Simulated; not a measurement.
# Phonon-limited resistivity of Zn-Re-Zn stack of (111) layers, part 2 of 3

Each step names its level of theory.

So far. Step 3 (Tight relaxation): Little changed from the start: no atom moved by 0.005 Å and no cell edge by 0.1 %.

## Step 4: Lattice stability: q 2×2×1, k 8×8×1

Level of this step: DFT PBE, scalar-relativistic, plane waves, PAW; PAW set soft_1.

Couplings are defined for a stable lattice alone, so phonons come first.

Contents of input.yaml:

```yaml
crystal:
  lattice:
    - [2.6761914033, -2.8095e-06, 0.0]
    - [-1.3380932686, 2.3176511454, 0.0]
    - [0.0, 0.0, 32.7808944788]
  atoms:
    - { symbol: Zn, position: [0.0, 0.0, 0.1653401574] }
    - { symbol: Re, position: [0.3333333333, 0.6666666667, 0.2362725338] }
    - { symbol: Zn, position: [0.6666666667, 0.3333333333, 0.3072049103] }
  periodic: [true, true, false]
kpoints:
  mp_grid: { grid: [8, 8, 1] }
hamiltonian:
  xc: pbe
  pseudopotentials: { kind: paw, paw: { folder: soft_1 } }
scf:
  occupations: { method: methfessel_paxton, width: 0.2 }
output:
  eigenvalues: true
phonons:
  method: dfpt
  qmesh: [2, 2, 1]
  temperatures: { t_max: 1000, t_step: 50 }
  qpath:
    path:
      - [0.0, 0.0, 0.0]
      - [0.5, 0.0, 0.0]
      - [0.33333333, 0.33333333, 0.0]
      - [0.0, 0.0, 0.0]
    npoints: 10
```

On the command line:

```sh
dft run input.yaml --threads 4 --pin off --max-ram 12288MiB --backend cpu --events-out ev --progress --plain --runs-dir out
```

Numbers of over 12 decimals in the logs are rounded to 6 here.

The program printed:

```text
Warning: crystal.symmetry: narrowed to the stabiliser of the run's FFT grids — unitary ops 12 → 6. A phonons.method: dfpt run fills in the rows of the dynamical matrix that it does not solve by its symmetry operations, which is exact only for operations that map its FFT grids onto themselves: filled in by any other, the frequencies could depend on the order in which like atoms are typed, or, by more than the grids' own error, on where the crystal sits among the grids' points. Excluded: 6 operations. The run can therefore solve more perturbations, solve them on more k-points, or both, and cost more. [rest of the remark cut]
[...]
Crystal: 3 atoms, lattice volume = 203.323 Å³
Basis set: ecut = 420 eV, 4027 PW (Γ), exchange–correlation on 36×36×450 points (8 copies of the dense FFT grid, shifted against one another)
Bands: 24, of which v1, the nominal top of the filled ones, is band 20 counted from 1 (19 counted from 0)
Symmetry: 12 space group operations
k-points: 10 of 64 (irreducible under 6 space group operations, time reversal used)
[...]
SCF iter   1: F=—  HF=-17507.891679 eV  |F-HF|=—  |Δ(HF+E_count)|=         —  Δρ=3.90e-2  dr2=1.63e1  ethr=3.10e-3  ⟨swp⟩=16.7  Hψ=2468  notcnv=0
[...]
SCF iter  11: F=-17506.328951 eV  HF=-17506.328951 eV  |F-HF|=3.27e-11  |Δ(HF+E_count)|=   1.16e-9  S|Δr|=    0.00e0  Δρ=4.46e-8  dr2=3.34e-12  ethr=1.00e-12  ⟨swp⟩=15.1  Hψ=2742  notcnv=0
SCF 1 converged in 11 iterations: F = -17506.328951 eV  dr2 = 3.34e-12
[...]
phonons: the bands overlap, so this run is a metal and interpolates without the dipole-dipole term. If the crystal is really an insulator or semiconductor, its LO-TO splitting is missing
NSCF: frozen V_eff on 10 k-points
WARN: eigensolver did not converge (k=0): 1 band(s) unlocked after 2 eigensolves, warm-restarted (20 sweeps on the last) at ethr=1.34e-12 eV (storage-precision floor; scheduled 1.00e-12 eV) (lowest unlocked band 23, counted from 0; max residual 3.55e-5 eV among the unlocked bands, 3.55e-5 eV over every band; other slots of this pass that fall short are told together in one closing line; warning suppressed until the next SCF loop or pass starts)
WARN: eigensolver did not converge in 4 slots of this pass, the one above among them; of largest residual over every band (k=6): 1 band(s) unlocked (lowest unlocked band 23, counted from 0; max residual 8.22e-5 eV among the unlocked bands, 8.22e-5 eV over every band); of lowest unlocked band (k=0): band 23
[...]
DFPT response loops at q = (0, 0, 0) (fractional): preconditioner auto → none (partly filled bands, converged f_vac=0.734); β = 0.50; Broyden in place of MSR1
[...]
SCF converged after 11 iterations
Stability not checked: this state was not tested for a lower state beside it, because cold or Methfessel-Paxton smearing, or corrected tetrahedra, fill the levels in a way that the test cannot read (fill_not_monotonic; see scf.lower_state_search)
Free energy (F): -17506.328951 eV
[...]
Internal energy: -17506.337789 eV  (E = F + TS)
E sigma→0 (E₀):  -17506.331161 eV
Entropy (-TS):   0.008838 eV (2.946 meV/atom)
Fermi energy:    -4.607113 eV
Step filling:    the computed levels leave a gap of 0.3485 eV = 1.7 smearing widths at the electron count; against every level under it full and every level over it empty, smearing changes F+E_penalty+E_count by +4.880 meV and its σ→0 estimate by +2.671 meV
[...]
--- Band table (eV; the first three rows and the last of 10) ---
  k-point 0: bands = [... 16 lower, -10.3393, -6.8973, -5.9259, -5.9259, -5.7511, -2.6145, -2.6145, -0.7656]
  k-point 1: bands = [... 16 lower, -9.8863, -6.5103, -6.4065, -5.8333, -5.2990, -2.8253, -2.6768, -0.3839]
  k-point 2: bands = [... 16 lower, -9.0099, -6.6442, -6.3200, -5.2800, -3.5536, -3.2986, -1.9419, 0.7189]
  k-point 9: bands = [... 16 lower, -6.7579, -6.1835, -5.9979, -3.2441, -2.3022, -1.7558, -1.2089, 0.6000]
--- Phonons (Γ-DFPT): 6 representative perturbations + reference (Σ response iterations 29) ---
  ASR residual: 6.190e-5 → 0.000e0 eV/Å²; symmetrization residual: 5.383e-5 eV/Å²
  The last average, over the group as it would stand without the narrowing to the FFT grids, took up to 8.554e-6 eV/Å² of the zone centre's force constants
  ASR residual per site (eV/Å²): 4.25e-5 6.19e-5 5.96e-5
  Γ frequencies (cm⁻¹): 0.00 0.00 0.00 63.34 63.34 73.73 73.73 142.51 166.49
--- Phonons (arbitrary-q DFPT): 2 irreducible q on the 2×2×1 mesh ---
  q = [0.0000, 0.0000, 0.0000] (star 1, of the zone-centre solve; hermiticity 6.87e-6, symmetrization 3.44e-6, taken by the last average 1.09e-6): 0.00 0.00 0.00 63.34 63.34 73.73 73.73 142.51 166.49
  q = [0.0000, -0.5000, 0.0000] (star 3, 9 solved perturbations in 267 linear systems a pass and spin channel, the states on 34 of 64 k-point pairs; hermiticity 8.73e-7, symmetrization 4.36e-7, taken by the last average 9.70e-8): 41.51 112.21 118.63 119.11 131.96 133.11 195.84 203.50 228.00
  sum rule: each row above includes the acoustic sum rule's correction from the zone centre's row sums; it moved no ω² by more than (0.50 cm⁻¹)²
  mesh force constants: q→R imaginary residual 1.03e-17; ASR residual 6.190e-5 → 0.000e0 eV/Å²; symmetrization residual 7.105e-15 eV/Å²
  interpolated dispersion: 31 rows × 9 modes
  density of states and harmonic sums: on the 26×26×1 q-mesh, interpolated from the force constants of a 2×2×1 supercell (no non-analytic term)
  largest difference from the sums on the solved wave vectors: F 1.20e-1 eV, S 1.85e-4 and C_V 6.42e-5 eV/K
  zero-point energy: 0.073038 eV/cell   skipped modes (ω ≤ 0): 3   left out of the sums: 4.93e-4 of the cell's modes: C_V's classical limit lies that fraction below 3 k_B per atom; for a crystal, a wire or a layer, F and S can be off by more, and a phonons.interpolated_qmesh denser along its periods is the remedy for the sampling
```

Run time: 71 s. Hardware: 4 threads of Arm Neoverse V2, shared host; peak memory 0.93 GiB.

In the SCF lines HF is the Harris–Foulkes energy and dr2 the Hartree energy of the density residual, in eV; the loop may stop once dr2 is under the threshold and the program's other checks hold. Hψ counts applications of the Hamiltonian.

Numbers from this step:

```
zero point energy                                                              : 0.07304 eV/cell
share of imaginary modes in the plain interpolation between solved wavevectors : 0
highest frequency, solved or plainly interpolated                              : 228 cm⁻¹
```

Solved on the 2×2×1 mesh alone; all other wavevectors are interpolated. The phonon branches at the labelled points (cm⁻¹):

```tsv
point	branch 1	branch 2	branch 3	branch 4	branch 5	branch 6	branch 7	branch 8	branch 9
Γ	0	0	0	63	63	74	74	142	166
halfway	37	70	94	98	123	140	144	168	173
M	42	112	119	119	132	133	196	204	228
halfway	94	112	125	135	142	146	189	198	214
K	119	119	120	165	165	170	182	182	188
halfway	64	78	107	110	124	147	154	173	178
Γ	0	0	0	63	63	74	74	142	166
```

The phonon branches as a text plot (rows in cm⁻¹):

```
    223 |                 *********
    214 |               **         *
    204 |             **  ********* **       **
    195 |           **  ****************   *********
    185 |             ****         **********  *****
    176 |         ******              ***  *******  **
    166 |*************                *******     **  ***********
    157 |       **                   ****  *******  **
    147 | ******  ******           ***       **   ****   *******
    138 |*        **    *************          ***    ***       *
    128 |       **  *********** ******            ****
    119 |         **    ********     ***************  *****
    109 |     ****    ****************       *****  **
    100 |         ******            *          ***    *******
     90 |   ********               *              **  *******
     81 | ********  **            *               ****   *******
     71 |*****    **            **                         ******
     62 |*****                                      *****    ****
     52 |       **             *                      ***
     43 |     **    ***********                          **
     33 | **    ****                                     **  ***
     24 |   ****                                           **
     14 | **                                                 ***
      5 |***                                                 ****
         Γ                   M           K                      Γ
```

Lowest modes at the softest wavevector of the mesh. Modes at q = (0.500, 0.000, 0.000), with each element's share of the kinetic energy:

```tsv
mode	frequency (cm⁻¹)	Zn %	Re %
1	41.5	3	97
2	112.2	64	36
3	118.6	97	3
4	119.1	100	0
5	132.0	45	55
6	133.1	100	0
```

Displacements in mode 1 (41.5 cm⁻¹), the largest set to 1, in the home cell:
```
Zn1 -0.12  0.21  0.00
Re2 -0.58  1.00  0.00
Zn3 -0.12  0.21  0.00
```

Displacements in mode 6 (133.1 cm⁻¹), the largest set to 1, in the home cell:
```
Zn1  0.00  0.00  1.00
Re2  0.00  0.00  0.00
Zn3  0.00  0.00 -1.00
```

Among the solved wavevectors the lowest mode, translations apart, is 41.5 cm⁻¹, so these are real on this k mesh.

## Step 5: Resistivity: q 2×2×1, k 8×8×1, scattering 12×12×1

The cheapest meshes give a first estimate and the cost of a run.

input.yaml: that of step 4 with these lines changed.

```diff
@@ -30 +30,6 @@
     npoints: 10
+  electrical_resistivity:
+    mesh: [12, 12, 1]
+    temperatures: [20.0, 50.0, 77.0, 100.0, 150.0, 200.0, 300.0, 400.0, 600.0, 800.0]
+  superconductivity: { mesh: [12, 12, 1], eliashberg_equations: false }
+  electron_occupations: "off"
```

The program printed:

```text
[...]
Crystal: 3 atoms, lattice volume = 203.323 Å³
Basis set: ecut = 420 eV, 4027 PW (Γ), exchange–correlation on 36×36×450 points (8 copies of the dense FFT grid, shifted against one another)
Bands: 24, of which v1, the nominal top of the filled ones, is band 20 counted from 1 (19 counted from 0)
Symmetry: 12 space group operations
k-points: 10 of 64 (irreducible under 6 space group operations, time reversal used)
[...]
SCF iter   1: F=—  HF=-17507.891679 eV  |F-HF|=—  |Δ(HF+E_count)|=         —  Δρ=3.90e-2  dr2=1.63e1  ethr=3.10e-3  ⟨swp⟩=16.7  Hψ=2468  notcnv=0
[...]
SCF iter  11: F=-17506.328951 eV  HF=-17506.328951 eV  |F-HF|=3.27e-11  |Δ(HF+E_count)|=   1.16e-9  S|Δr|=    0.00e0  Δρ=4.46e-8  dr2=3.34e-12  ethr=1.00e-12  ⟨swp⟩=15.1  Hψ=2742  notcnv=0
SCF 1 converged in 11 iterations: F = -17506.328951 eV  dr2 = 3.34e-12
[...]
k-points: 10 of 64
SCF iter   1: F=—  HF=-17507.891679 eV  |F-HF|=—  |Δ(HF+E_count)|=         —  Δρ=3.90e-2  dr2=1.63e1  ethr=3.10e-3  ⟨swp⟩=16.7  Hψ=2468  notcnv=0
[...]
SCF iter  11: F=-17506.328951 eV  HF=-17506.328951 eV  |F-HF|=2.91e-11  |Δ(HF+E_count)|=   1.15e-9  S|Δr|=    0.00e0  Δρ=4.49e-8  dr2=3.35e-12  ethr=1.00e-12  ⟨swp⟩=3.9  Hψ=1322  notcnv=0
SCF 2 converged in 11 iterations: F = -17506.328951 eV  dr2 = 3.35e-12
[...]
SCF converged after 11 iterations
[...]
Free energy (F): -17506.328951 eV
[...]
Internal energy: -17506.337789 eV  (E = F + TS)
E sigma→0 (E₀):  -17506.331161 eV
Entropy (-TS):   0.008838 eV (2.946 meV/atom)
Fermi energy:    -4.607113 eV
[...]
--- Band table (eV; the first three rows and the last of 10) ---
  k-point 0: bands = [... 16 lower, -10.3393, -6.8973, -5.9259, -5.9259, -5.7511, -2.6145, -2.6145, -0.7656]
  k-point 1: bands = [... 16 lower, -9.8863, -6.5103, -6.4065, -5.8333, -5.2990, -2.8253, -2.6768, -0.3839]
  k-point 2: bands = [... 16 lower, -9.0099, -6.6442, -6.3200, -5.2800, -3.5536, -3.2986, -1.9419, 0.7189]
  k-point 9: bands = [... 16 lower, -6.7579, -6.1835, -5.9979, -3.2441, -2.3022, -1.7558, -1.2089, 0.6000]
[...]
ASR residual: 7.328e-5 → 0.000e0 eV/Å²; symmetrization residual: 3.771e-7 eV/Å²
[...]
ASR residual per site (eV/Å²): 5.37e-5 7.33e-5 5.51e-5
  Γ frequencies (cm⁻¹): 0.00 0.00 0.00 63.34 63.34 73.73 73.73 142.51 166.49
--- Phonons (arbitrary-q DFPT): 2 irreducible q on the 2×2×1 mesh ---
[...]
interpolated dispersion: 31 rows × 9 modes
[...]
--- Electrical resistivity: potentials and phonons of a 2×2×1 supercell ---
  scattering by harmonic phonons alone, with no dipole-dipole term; scattering by other electrons, impurities, surfaces and spin disorder is left out, and so is spin–orbit coupling
  the resistivity is that of a variational response, whose dependence on the energy is improved iteratively
  tensors lie in the sheet's plane, the Hall coefficient along its normal; that, the resistivity and the plasma energy are of the whole cell, vacuum included; the cell is 32.781 Å high
  at the Fermi level of each mesh (of a tensor half of its trace):
           mesh   spin    states/(eV spin)  plasma energy (eV)         λ      λ_tr    ħω_log (meV)
        12×12×1                     1.0845              4.0743    0.9497    1.0119          10.813
          6×6×1                     0.7608              3.5204    0.5446    0.6256          10.843
          3×3×1                    32.0798             25.5333   14.8382   15.0785          18.456
  resistivity on the deck's mesh, µΩ·cm:
     T (K)       trace/2  mesh converged            xx            yy            zz    lowest order   relaxation time
     20.00     2.6166e-1              no     2.6166e-1     2.6166e-1      0.0000e0       7.1540e-1         2.9228e-1
     50.00      3.4410e0              no      3.4410e0      3.4410e0      0.0000e0        6.2538e0          3.6651e0
     77.00      8.4223e0              no      8.4223e0      8.4223e0      0.0000e0        1.2752e1          8.7526e0
    100.00      1.3026e1              no      1.3026e1      1.3026e1      0.0000e0        1.8379e1          1.3381e1
    150.00      2.2771e1              no      2.2771e1      2.2771e1      0.0000e0        3.0316e1          2.3153e1
    200.00      3.2051e1              no      3.2051e1      3.2051e1      0.0000e0        4.1885e1          3.2483e1
    300.00      4.9912e1              no      4.9912e1      4.9912e1      0.0000e0        6.4466e1          5.0487e1
    400.00      6.7402e1              no      6.7402e1      6.7402e1      0.0000e0        8.6864e1          6.8159e1
    600.00      1.0195e2              no      1.0195e2      1.0195e2      0.0000e0        1.3208e2          1.0316e2
    800.00      1.3596e2             yes      1.3596e2      1.3596e2      0.0000e0        1.7759e2          1.3777e2
  sheet resistance at 20 K: 0.7982 Ω
  mean free path at 20 K (of a tensor half of its trace): 1560 nm by what each carries, 749 by the Fermi surface alone
  Hall coefficient in a weak field at 20 K (along the normal): -1.079e-9 m³/C (how far it moves between the two finest meshes is not known); by each state's relaxation time: -1.135e-9 m³/C; by a constant relaxation time: -1.043e-9 m³/C
  sheet resistance at 50 K: 10.50 Ω
[...]
sheet resistance at 77 K: 25.69 Ω
[...]
sheet resistance at 100 K: 39.74 Ω
[...]
sheet resistance at 150 K: 69.46 Ω
[...]
sheet resistance at 200 K: 97.77 Ω
[...]
sheet resistance at 300 K: 152.3 Ω
[...]
sheet resistance at 400 K: 205.6 Ω
[...]
sheet resistance at 600 K: 311.0 Ω
[...]
sheet resistance at 800 K: 414.8 Ω
[...]
the resistivity times a path that all electrons share, by the Fermi surface of the deck's mesh alone (half of the trace): 1.960e-15 Ω·m²
  not converged in the mesh (λ; λ_tr; the resistivity at 20 K by 29.12 %; the resistivity at 50 K by 23.33 %; the resistivity at 77 K by 18.61 %; the resistivity at 100 K by 16.37 %; the resistivity at 150 K by 14.59 %; the resistivity at 200 K by 13.20 %; the resistivity at 300 K by 10.64 %; the resistivity at 400 K by 7.62 %; the resistivity at 600 K by 2.52 %): between neighbouring meshes, the two finest first, λ  [...]
  vibrations of 4 cells: unjudged by the run; compare a larger repeat
  the changes of the potential over all sites missed a rigid shift's by 0.18 % (the site terms' by 0.03 %)
  between the force constants' wavevectors the phonons are obtained by Fourier interpolation alone: phonons.electron_occupations is off
--- Superconductivity: potentials and phonons of a 2×2×1 supercell ---
  pairing by harmonic phonons, in the closed forms alone; spin fluctuations are left out, and so is spin–orbit coupling
           mesh         λ    ħω_log (meV)  μ* declared at (meV)
        12×12×1    0.9497          10.813               14.027
          6×6×1    0.5446          10.843               14.595
          3×3×1   14.8382          18.456               19.419
  λ by the species' shares of the modes' patterns: Zn 0.3215, Re 0.6282
  transition temperature on the deck's mesh (K), isotropic and anisotropic, restricted to the Fermi surface (FSR) and over the full bandwidth (FBW), and the last with the density of states resolved in a narrower window:
        μ*   McMillan   Allen–Dynes      iso. FSR      iso. FBW    aniso. FSR    aniso. FBW  narrow window
      0.08      8.889         9.528             -             -             -             -              -
      0.10      8.051         8.574             -             -             -             -              -
      0.12      7.232         7.659             -             -             -             -              -
      0.13      6.830         7.216             -             -             -             -              -
      0.14      6.435         6.782             -             -             -             -              -
      0.16      5.665         5.947             -             -             -             -              -
      0.20      4.226         4.405             -             -             -             -              -
  not judged without the Eliashberg equations: between neighbouring meshes, the two finest first, λ moves by 42.65 % and 2624.40 %
  vibrations of 4 cells: unjudged by the run; compare a larger repeat
[...]
```

The job ended after 84 s (4 threads; peak memory 1.3 GiB; 5.2 min of CPU time).

Numbers from this step:

| Quantity | Value |
| --- | --- |
| cell height | 32.78 Å |
| sheet resistance 300K | 152.3 Ω/square, mean in the plane |
| resistivity at 300 K | 49.91 μΩ cm, mean of the axes, of the whole cell with its vacuum |
| coupling constant λ | 0.9497 |
| density of states at the Fermi level | 1.084 states/eV a spin and cell |
| log mean phonon energy ħω_log | 10.81 meV |
| transport coupling constant λ_tr | 1.012, 1.012, 0 (xx, yy, zz) |
| Drude plasma energy | 4.074, 4.074, 0 eV (xx, yy, zz), of the whole cell with its vacuum |
| second-moment phonon energy ħω₂ | 14.03 meV |

Some points of the scattering mesh along the symmetry lines, up to three branches each (those of largest λ), at most 39 rows; the frequencies are those of the scattering step, which can differ from the solved and plainly interpolated ones; single rows converge slowly. Mode couplings:

```tsv
q1	q2	q3	branch	ħω (meV)	λ_q	half width (meV)
0.1667	0	0	1	3.75	0.137	0.0066
0.1667	0	0	2	5.46	0.107	0.0109
0.1667	0	0	5	12.29	0.0953	0.049
0.4167	0	0	1	5.1	0.258	0.0229
0.4167	0	0	2	13.3	0.116	0.0698
0.4167	0	0	6	17.39	0.0852	0.0878
0.4167	0.1667	0	1	11.68	1.19	0.553
0.4167	0.1667	0	2	13.93	0.165	0.109
0.4167	0.1667	0	5	17.61	0.0878	0.0928
0.1667	0.1667	0	1	7.96	0.122	0.0264
0.1667	0.1667	0	5	15.36	0.301	0.242
0.1667	0.1667	0	9	22.12	0.475	0.792
```

Some states were left unconverged by the eigensolver. By its own test the run is not converged in the mesh. λ = 0.950 and 152 Ω per square at 300 K. The run's own test puts 11 % between its two finest meshes on the component of the resistivity at 300 K that moves most, so it is not converged. By the run's own test λ moves by 43 % between its two finest scattering meshes.

(Part 2 of 3 ends here.)

[Logs are printed without paths, hosts, clocks, repeated set-up lines and the standing remarks that a program may print on its own settings, such as how far it seeks lower states.]

[Hosts, paths, dates, database ids (printed as entryN), source tags and the programs' standing remarks are cut or masked in the printed files.]
